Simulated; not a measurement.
Crystal: RhO₂, fluorite type, 3 atoms in the cell.

Method: r²SCAN, all-electron LAPW, point nucleus.

k-mesh 12×12×12 Γ-centred; Fermi–Dirac smearing of 0.1 eV; no spin polarisation.

The fit to the energies gives V₀ = 9.603 Å³/atom (a₀ = 4.866 Å), B₀ = 283 GPa, B₀′ = 4.73.

**Question.** What pressure does the program print at V = 9.075 Å³/atom, and how far above the lowest computed point (V = 9.667 Å³/atom) does the energy lie?

**Answer.** 18.29 GPa and 28.20 meV/atom. All points:

```tsv
V (Å³/atom)	a (Å)	E − E(min) (meV/atom)	P (GPa)
9.075	4.7754	28.20	18.29
9.371	4.8268	4.83	7.34
9.667	4.8771	0.00	-1.84
9.963	4.9263	10.71	-9.53
10.259	4.9746	34.43	-15.96
```

This cubic structure is a model: it isn't the usual form of the substance at ambient conditions, and such phases are metastable or hypothetical. Spin polarisation is left out, and a magnetic state may lie lower.
